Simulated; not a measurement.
Method: DFT PBE, scalar-relativistic, plane waves, PAW. All cells share a 420 eV cutoff and Γ-centred k meshes spaced at most about 0.3 Å⁻¹ (about 0.25 or finer for metals, 2π included). Cells run with spin keep no moment; the others have no spin polarisation.

All energies are static (0 K, no zero-point motion).

Question: Which of these relaxed structures of NbIn2Se3 is the lowest in energy?
A.

```
CELL_PARAMETERS angstrom
5.54237 0.00000 0.00000
-2.77119 4.79983 0.00000
0.00000 0.00000 8.69915
ATOMIC_POSITIONS crystal
Nb 0.00000 0.00000 0.00000
In 0.00000 0.00000 0.32770
In 0.00000 0.00000 0.67230
Se 0.50000 0.00000 0.00000
Se 0.00000 0.50000 0.00000
Se 0.50000 0.50000 0.00000
```

B.

```
CELL_PARAMETERS angstrom
3.67068 0.00000 0.00000
-1.83534 3.17891 0.00000
0.00000 0.00000 12.61956
ATOMIC_POSITIONS crystal
Nb 0.00000 0.00000 0.00000
In 0.66667 0.33333 0.65518
In 0.66667 0.33333 0.34482
Se 0.33333 0.66667 0.87279
Se 0.33333 0.66667 0.12721
Se 0.00000 0.00000 0.50000
```

C.

```
CELL_PARAMETERS angstrom
3.61520 2.08724 3.36712
-3.61520 2.08724 3.36712
0.00000 -4.17447 3.36712
ATOMIC_POSITIONS crystal
Nb 0.00000 0.00000 0.00000
In 0.64362 0.64362 0.64362
In 0.35638 0.35638 0.35638
Se 0.00000 0.50000 0.00000
Se 0.50000 0.00000 0.00000
Se 0.00000 0.00000 0.50000
```

Answer: B. The next of these, C, lies 222 meV/atom higher. Forms: B P-6m2; C R-3m; A P6/mmm. Counting Se atoms around In and Nb (those within 1.25 times the shortest such distance or 1.15 times the sum of covalent radii, 1.27 where that leaves under three; a plus sign parts nearer from farther groups; the shortest distance is added where it exceeds 1.18 times the sum of covalent radii): B has Nb 6, In 3+3; C has Nb 6, In 3; A has Nb 6, In 6 from 4.0 Å. All come from invented guesses. The lowest form computed isn't among them: it has space group Pmn2_1 (No. 31), 26.3 Å³/atom and lies 48 meV/atom below the best shown.

Weakly bound directions are ill-defined at this level, which has no dispersion term (P-6m2), and this can change margins and order among such cells. In P-6m2, P6/mmm an odd number of electrons in the primitive cell allows no gap without spin; a larger cell or a magnetic state could open one. A magnetic state wasn't ruled out in cells without spin, among them P-6m2, P6/mmm. Cells relaxed within their symmetry can be saddle points. Some types were kept out of the candidates beforehand, so the set may lack a known form.
